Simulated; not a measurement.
An input (plane waves, PAW) for YbSi (CsCl-type structure) that has something wrong with it:

```yaml
crystal:
  lattice:
    - [3.4958790962, 0.0, 0.0]
    - [0.0, 3.4958790962, 0.0]
    - [0.0, 0.0, 3.4958790962]
  atoms:
    - { symbol: Yb, position: [0.0, 0.0, 0.0] }
    - { symbol: Si, position: [0.5, 0.5, 0.5] }
basis:
  ecutwfc: 420
  ecutrho_ratio: 0
kpoints:
  mp_grid: { grid: [10, 10, 10] }
hamiltonian:
  xc: pbe
scf:
  occupations: { method: gaussian, width: 0.05 }
  max_iter: 75
output:
  forces: true
  stress: true
```

Launched as:
```sh
dft run input.yaml --threads 2 --pin off --max-ram 2662MiB --backend cpu --events-out ev --progress --plain --runs-dir out
```

Question: What is wrong with it?

Answer: A density cutoff under the waves'. Against the sound input: basis.ecutrho_ratio: 4 → 0 (the cap on iterations is only a precaution).

What the program printed:

```
Error: invalid value for `basis.ecutrho_ratio`: must be in [1, 1024]; got 0
```

The input was refused before any iteration. Cost: 0.06 s on 2 threads of Arm Neoverse V1, on a shared host, peak memory 0.077 GiB. The run before the change (PBE, 420 eV, 10×10×10 mesh) gave:

| run | P (GPa) | gap on the mesh (eV) | cell moment (μB) | largest force component (eV/Å) |
| --- | --- | --- | --- | --- |
| sound | 0.0 | metal | – | 0.000 |

This is a trial structure made by placing the elements on a prototype's sites, so it needn't be the stable form.

Of that run: Without a U the 4f levels of Yb lie too near the Fermi level, so their share of the states there, and what hangs on it, is overstated. Spin polarisation wasn't allowed in this run, so with an open shell this may not be the ground state.
